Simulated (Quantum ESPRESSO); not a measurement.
Crystal: Te2Br.

```xyz
3
Lattice="0.0000 3.7572 3.7572 3.7572 0.0000 3.7572 3.7572 3.7572 0.0000" Properties=species:S:1:pos:R:3 pbc="T T T"
Te    1.8786    1.8786    1.8786
Te    5.6358    5.6358    5.6358
Br    0.0000    0.0000    0.0000
```

The cell was built by a generator and needn't be a form met in nature.

```yaml
Program: Quantum ESPRESSO 7.5
Task: relaxation of cell and atoms
Functional: BLYP
Potentials_or_basis: GBRV 1.5 PBE
Cutoff: 612 eV
Density_cutoff: 4898 eV
k_mesh: 6 × 6 × 6
Occupations: cold, width 0.1 eV
Spin: no spin polarisation
```

At the start: pressure 1.4 GPa; volume 35.36 Å³/atom.

Q: How do energy, volume and symmetry change on relaxing?

A: Over 3 steps the energy falls by 8.2 meV/atom and the volume is 37.15 Å³/atom (+5.1 %); space group Fm-3m (No. 225, to 0.05 Å).

Step by step:
| step | energy change (eV) | largest force (eV/Å) | pressure (GPa) | volume (Å³) |
| --- | --- | --- | --- | --- |
| 1 | 0.0000 | 0.0000 | 1.43 | 106.08 |
| 2 | -0.0041 | 0.0000 | 1.30 | 106.56 |
| 3 | -0.0246 | 0.0000 | 0.08 | 111.45 |

Final structure:
```cif
data_structure
_symmetry_space_group_name_H-M 'P 1'
_symmetry_Int_Tables_number 1
_cell_length_a 5.4017
_cell_length_b 5.4017
_cell_length_c 5.4017
_cell_angle_alpha 60.000
_cell_angle_beta 60.000
_cell_angle_gamma 60.000
_cell_volume 111.45
loop_
_atom_site_label
_atom_site_type_symbol
_atom_site_fract_x
_atom_site_fract_y
_atom_site_fract_z
_atom_site_occupancy
Te1 Te 0.25000 0.25000 0.25000 1
Te2 Te 0.75000 0.75000 0.75000 1
Br1 Br 0.00000 0.00000 0.00000 1
```

Caveat: the potentials were made for another functional, which shifts forces and pressure; an odd number of electrons without spin polarisation forces a metal; a magnetic or distorted state may lie lower.

Time and hardware: the BLYP cell relaxation behind this (3 atoms in its input) took 82 s (wall time) on one thread of Intel Xeon Platinum 8488C (Sapphire Rapids). The host was shared with other jobs, which can slow a run.
